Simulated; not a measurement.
Level of theory: DFT PBE, scalar-relativistic, plane waves, PAW. All cells share a 420 eV cutoff and Γ-centred k meshes spaced at most about 0.3 Å⁻¹ (2π included). No spin polarisation.

Each guess is relaxed in cell and atoms at zero pressure, on a coarse mesh first where it starts far from rest and then on a converged one. The steps can't lower the symmetry of the start, but it can rise. Energies are static (0 K, no zero-point motion).

Two unrelaxed guesses for MgSn₂O₃:

A.

```cif
data_structure
_symmetry_space_group_name_H-M 'R-3m:H'
_symmetry_Int_Tables_number 166
_cell_length_a 5.3476
_cell_length_b 5.3476
_cell_length_c 11.6007
_cell_angle_alpha 90.000
_cell_angle_beta 90.000
_cell_angle_gamma 120.000
_cell_volume 287.30
loop_
_atom_site_label
_atom_site_type_symbol
_atom_site_symmetry_multiplicity
_atom_site_Wyckoff_symbol
_atom_site_fract_x
_atom_site_fract_y
_atom_site_fract_z
_atom_site_occupancy
Mg1 Mg 3 a 0.00000 0.00000 0.00000 1
Sn1 Sn 6 c 0.33333 0.66667 0.29589 1
O1 O 9 d 0.83333 0.16667 0.16667 1
```

B.

```cif
data_structure
_symmetry_space_group_name_H-M 'R-3m:H'
_symmetry_Int_Tables_number 166
_cell_length_a 5.2478
_cell_length_b 5.2478
_cell_length_c 13.0487
_cell_angle_alpha 90.000
_cell_angle_beta 90.000
_cell_angle_gamma 120.000
_cell_volume 311.21
loop_
_atom_site_label
_atom_site_type_symbol
_atom_site_symmetry_multiplicity
_atom_site_Wyckoff_symbol
_atom_site_fract_x
_atom_site_fract_y
_atom_site_fract_z
_atom_site_occupancy
Mg1 Mg 3 b 0.66667 0.33333 0.83333 1
Sn1 Sn 6 c 0.00000 0.00000 0.87487 1
O1 O 9 e 0.00000 0.50000 0.00000 1
```

Question: Do they relax into the same structure? If not, which is lower?

Answer: Yes. Both fall into one structure. A: R-3m at 16.0 Å³/atom → R-3m at 15.2 Å³/atom; B: R-3m at 17.3 Å³/atom → R-3m at 15.2 Å³/atom. Conventional cell: a = 5.901 Å, c = 9.062 Å. Mg has 6 O at 2.28 Å and 2 Sn at 2.86 Å; Sn is surrounded by 3 O at 2.17 Å and 1 Mg at 2.86 Å; O is surrounded by 2 Sn at 2.17 Å and 2 Mg at 2.28 Å.

```xyz
6
Lattice="2.9506 1.7035 3.0208 -2.9506 1.7035 3.0208 0.0000 -3.4071 3.0208" Properties=species:S:1:pos:R:3 pbc="T T T"
Mg    0.0000    0.0000    0.0000
Sn    0.0000    0.0000    6.2024
Sn    0.0000    0.0000    2.8600
O    -1.4753    0.8518    1.5104
O     1.4753    0.8518    1.5104
O     0.0000   -1.7035    1.5104
```

Ends held by symmetry can be saddle points.
